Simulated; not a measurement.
# MoC: the cost of one run

Program: an electronic-structure code. Level of theory: DFT r2SCAN, scalar-relativistic, plane waves, PAW. These are calculated values, not measurements.

### Step 1. The structure to begin with

It takes space group Fm-3m (No. 225, cubic). The conventional cell has a = 4.383 Å, b = 4.383 Å, c = 4.383 Å, α = 90.00°, β = 90.00°, γ = 90.00°. Around Mo (site symmetry m-3m) lie 6 C at 2.19 Å. Around C (site symmetry m-3m) lie 6 Mo at 2.19 Å.

As a file:

```
CELL_PARAMETERS angstrom
0.00000 2.19157 2.19157
2.19157 0.00000 2.19157
2.19157 2.19157 0.00000
ATOMIC_POSITIONS crystal
Mo 0.50000 0.50000 0.50000
C 0.00000 0.00000 0.00000
```

Source of the structure: the Materials Project (structure only).

### Step 2. Quick check of gap, pressure and forces

input.yaml

```yaml
crystal:
  lattice:
    - [0.0, 2.191565, 2.191565]
    - [2.191565, 0.0, 2.191565]
    - [2.191565, 2.191565, 0.0]
  atoms:
    - { symbol: Mo, position: [0.5, 0.5, 0.5] }
    - { symbol: C, position: [0.0, 0.0, 0.0] }
basis:
  ecutwfc: 500
kpoints:
  mp_grid: { grid: [8, 8, 8] }
hamiltonian:
  xc: r2scan
scf:
  occupations: { method: gaussian, width: 0.1 }
output:
  forces: true
  stress: true
  eigenvalues: true
```

**Question.** How long does this run take on 1 thread of an x86-64 CPU, shared host, and how much memory does it need?

About 1.3 s, with a peak of 0.36 GiB.
